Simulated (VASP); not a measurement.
# Ru (P6/mmm) in VASP: notebook, part 2 of 2

VASP 6.6.1.

**5. Relaxation of cell and atoms, r2SCAN**

This run uses another cell than the first one, of 13.82 Å³/atom, 0.878 times its volume.

Input file POSCAR:

```
Ru
1.0
    3.4816952868      0.0000000000      0.0000000000
   -1.7408476434      3.0152365666      0.0000000000
    0.0000000000      0.0000000000      3.9500998522
Ru
3
Direct
    0.2254000000      0.0000000000      0.3333333333
    0.0000000000      0.2254000000      0.6666666667
    0.7746000000      0.7746000000      0.0000000000
```

Input file INCAR.step1:

```
PREC = Accurate
ENCUT = 600
ISMEAR = 0
SIGMA = 0.1
LREAL = False
LASPH = True
NELM = 100
GGA = PE
ALGO = Normal
EDIFF = 1E-4
LWAVE = True
LCHARG = False
```

Input file INCAR.step2:

```
PREC = Accurate
ENCUT = 600
EDIFF = 1E-6
ISMEAR = 0
SIGMA = 0.1
LREAL = False
LASPH = True
NELM = 100
ALGO = Normal
ISIF = 3
LWAVE = False
LCHARG = False
METAGGA = R2SCAN
LMIXTAU = True
IBRION = 2
NSW = 90
EDIFFG = -0.04
ISTART = 1
```

Input file KPOINTS:

```
regular mesh
0
Gamma
  6 6 4
```

Potentials or basis: VASP PAW PBE potentials, release 64 (Ru_pv).

Command:

```
cat potpaw_PBE.64/Ru_pv/POTCAR > POTCAR
cp INCAR.step1 INCAR
mpirun -np 1 vasp_std > vasp.out
cp INCAR.step2 INCAR
mpirun -np 1 vasp_std > vasp.out
```

OUTCAR:

```text
PREC = Accurate
   ENCUT = 600
   EDIFF = 1E-6
   ISMEAR = 0
   LREAL = False
   LASPH = True
   NELM = 100
   ISIF = 3
   METAGGA = R2SCAN
   IBRION = 2
   NSW = 90
   EDIFFG = -0.04
   ISTART = 1

 ion  position               nearest neighbor table
   1  0.225  0.000  0.333-   3 1.89   2 1.89   3 2.74   3 2.74   2 2.74   2 2.74   2 2.96   3 2.96

   2  0.000  0.225  0.667-   3 1.89   1 1.89   3 2.74   3 2.74   1 2.74   1 2.74   1 2.96   3 2.96

   3  0.775  0.775  0.000-   2 1.89   1 1.89   1 2.74   2 2.74   2 2.74   1 2.74   2 2.96   1 2.96

  LATTYP: Found a hexagonal cell.
 ALAT       =     3.4816952868
 C/A-ratio  =     1.1345334749

  Lattice vectors:

 A1 = (   3.4816952868,   0.0000000000,   0.0000000000)
 A2 = (  -1.7408476434,   3.0152365666,   0.0000000000)
 A3 = (   0.0000000000,   0.0000000000,   3.9500998522)

Analysis of symmetry for initial positions (statically):
=====================================================================
 Subroutine PRICEL returns:
 Original cell was already a primitive cell.

 Routine SETGRP: Setting up the symmetry group for a
 hexagonal supercell.

 Subroutine GETGRP returns: Found  6 space group operations
[... 163 lines left out ...]
 Free energy of the ion-electron system (eV)
  ---------------------------------------------------
  ext. energy  EPLUGINS =         0.00000000
  ---------------------------------------------------
  free energy    TOTEN  =       -64.22821465 eV

  energy without entropy =      -64.21229687  energy(sigma->0) =      -64.22025576

------------------------ aborting loop because EDIFF is reached ----------------------------------------

  FORCE on cell =-STRESS in cart. coord.  units (eV):
  Direction    XX          YY          ZZ          XY          YZ          ZX
  --------------------------------------------------------------------------------------
  -------------------------------------------------------------------------------------
  Total       29.2196907     29.2196907     53.7768291      0.0000000      0.0000000      0.0000000
  in kB     1128.9272903   1128.9272903   2077.7129570      0.0000000      0.0000000      0.0000000
  external PRESSURE =    1445.1891792 kB  Pullay stress =       0.0000000 kB
[... 2132 lines left out ...]
     24       8.9160      0.00002
     25      12.3450      0.00000

[... ionic steps 4 to 13 ...]

--------------------------------------- Ionic step       14  -------------------------------------------

 number of electron      42.0000001 magnetization

------------------------ aborting loop because EDIFF is reached ----------------------------------------
[... 69 lines left out ...]
--------------------------------------- Ionic step       16  -------------------------------------------

 number of electron      42.0000002 magnetization

 Free energy of the ion-electron system (eV)
  ---------------------------------------------------
  ext. energy  EPLUGINS =         0.00000000
  ---------------------------------------------------
  free energy    TOTEN  =       -72.72963626 eV

  energy without entropy =      -72.71487392  energy(sigma->0) =      -72.72225509

 E-fermi :  10.7602     XC(G=0): -14.1708

 val. band max:       10.7355782460   @ k =   0.5000   0.0000   0.0000
 cond. band min:      10.7630129255   @ k =   0.1667   0.0000   0.5000
 fundamental gap:      0.0274346795
 Fermi energy:        10.7602043900
[... 700 lines left out ...]
  FREE ENERGIE OF THE ION-ELECTRON SYSTEM (eV)
  ---------------------------------------------------
  free  energy   TOTEN  =       -72.7296362614 eV

  energy  without entropy=      -72.7148739153  energy(sigma->0) =      -72.72225509

 reached required accuracy - stopping structural energy minimisation
```

OUTCAR.step1:

```text
PREC = Accurate
   ENCUT = 600
   ISMEAR = 0
   LREAL = False
   LASPH = True
[... 899 lines left out ...]
      0.78477      0.00000      1.31670        21.901620      0.000000      0.000000
     -0.39239      0.67963      2.63340       -10.950810     18.967359     -0.000000
      1.34846      2.33560      0.00000       -10.950810    -18.967359     -0.000000
 -----------------------------------------------------------------------------------
    total drift:                                0.000016      0.000027     -0.000000

  FREE ENERGIE OF THE ION-ELECTRON SYSTEM (eV)
  ---------------------------------------------------
  free  energy   TOTEN  =       -15.3912932864 eV

  energy  without entropy=      -15.3744310735  energy(sigma->0) =      -15.38286218
```

OSZICAR.step1:

```text
N       E                     dE             d eps       ncg     rms          rms(c)
DAV:   1     0.540085817839E+03    0.54009E+03   -0.28506E+04  1200   0.208E+03
DAV:   2     0.710992996704E+00   -0.53937E+03   -0.53331E+03  1268   0.594E+02
DAV:   3    -0.157112060130E+02   -0.16422E+02   -0.16119E+02  1424   0.106E+02
DAV:   4    -0.159404018017E+02   -0.22920E+00   -0.22875E+00  1366   0.110E+01
DAV:   5    -0.159436670060E+02   -0.32652E-02   -0.32643E-02  1425   0.133E+00    0.522E+01
DAV:   6    -0.154990983407E+02    0.44457E+00   -0.66890E-01  1364   0.761E+00    0.290E+01
DAV:   7    -0.153967422807E+02    0.10236E+00   -0.35497E-01  1390   0.501E+00    0.215E+00
DAV:   8    -0.153914397171E+02    0.53026E-02   -0.42626E-02  1288   0.235E+00    0.218E-01
DAV:   9    -0.153912822274E+02    0.15749E-03   -0.16400E-03  1385   0.321E-01    0.136E-01
DAV:  10    -0.153912932864E+02   -0.11059E-04   -0.57306E-05   643   0.822E-02
   1 F= -.15391293E+02 E0= -.15382862E+02  d E =-.168622E-01
```

It took 29 min on 1 thread of AMD EPYC 7R43 (Zen 3), shared host; peak memory 0.15 GiB.

What came out:

```yaml
Free_energy: -72.7296 eV
Relaxed_volume: 15.51 Å³/atom
Relaxed_cell: a = 3.432 Å, b = 3.432 Å, c = 4.560 Å, α = 90.00°, β = 90.00°, γ = 120.00°
Space_group_after_relaxing_to_0.05_Å: R-3m (No. 166)
Energy_gained_by_relaxing: 2833.8 meV/atom
Ionic_steps: 16
Pressure_after_relaxing: 0.0 GPa
Band_gap_on_the_k_mesh: none (metal or under the smearing width)
```

Forces in eV/Å, atoms in the order of the input:
```
Ru  -0.002  0.000  0.000
Ru   0.001 -0.002  0.000
Ru   0.001  0.002  0.000
```

Step by step:
```tsv
step	energy change (eV)	largest force (eV/Å)	pressure (GPa)	volume (Å³)
1	0.0000	21.7449	144.52	41.47
2	9.6873	0.2886	-22.93	167.07
3	3.4345	0.3873	-21.60	122.33
4	0.8210	0.8569	-26.36	103.79
5	-5.2671	1.1931	-35.39	68.10
6	-7.8459	0.0168	-23.92	53.73
7	-8.4010	0.2602	-1.35	47.35
8	-8.4013	0.2236	-2.37	47.54
9	-8.4223	0.2416	3.13	46.36
10	-8.4223	0.2412	3.21	46.34
11	-8.4377	0.1849	2.89	46.34
12	-8.4751	0.0606	2.19	46.32
13	-8.4983	0.0030	1.86	46.15
14	-8.4995	0.0006	1.81	46.18
15	-8.4992	0.0055	-1.86	46.90
16	-8.5014	0.0025	0.00	46.53
```

Final structure:
```yaml
crystal:
  lattice:
    - [3.43246, 0.00000, 0.00000]
    - [-1.71623, 2.97259, 0.00000]
    - [0.00000, 0.00000, 4.55999]
  atoms:
    - { symbol: Ru, position: [0.33262, 0.00000, 0.33333] }
    - { symbol: Ru, position: [0.00000, 0.33262, 0.66667] }
    - { symbol: Ru, position: [0.66738, 0.66738, 0.00000] }
```

Levels at points of the mesh, in eV from the Fermi level:
```csv
k point,band 17,band 18,band 19,band 20,band 21,band 22,band 23,band 24,band 25
"(0.00, 0.00, 0.00)",-3.45,-3.45,0.40,0.41,0.41,0.42,1.60,1.60,1.75
"(0.50, 0.00, 0.00)",-2.66,-1.29,-1.27,-0.53,-0.39,-0.04,-0.02,1.59,1.60
"(0.00, 0.00, 0.50)",-4.08,-4.08,-0.10,-0.09,-0.09,-0.08,0.16,0.16,3.82
"(0.50, 0.00, 0.50)",-1.52,-1.41,-1.40,-1.09,-0.87,-0.13,0.23,0.24,1.91
```

Caveat: the k mesh is coarse (spacing up to 0.40 Å⁻¹), so the values aren't converged; the PAW data sets were made with another functional, which shifts forces and pressure a little.

**6. Overview**

```csv
task,cell,k mesh,cutoff (eV),gap on the mesh (eV),pressure (GPa),relaxed volume (Å³/atom)
single point,"P6/mmm, 15.75 Å³/atom",6 × 6 × 6,520,none,-29.6,-
single point,"P6/mmm, 13.84 Å³/atom",6 × 6 × 6,520,none,1.5,-
relaxation of cell and atoms,relaxed,6 × 6 × 6,600,none,0.0,13.91
relaxation of cell and atoms,relaxed,6 × 6 × 4,600,none,0.0,15.51
```

Alike in all rows: level r2SCAN; potentials or basis VASP PAW PBE potentials, release 64 (Ru_pv); no spin polarisation; smearing gaussian 0.1 eV; the mesh is coarse, so values aren't converged.

Caveats: all runs use coarse meshes; the PAW data sets were made with another functional, which shifts forces and pressure a little; the pressure on the cell as given is tens of GPa (some runs).

Absolute energies hang on the potentials; compare differences alone.
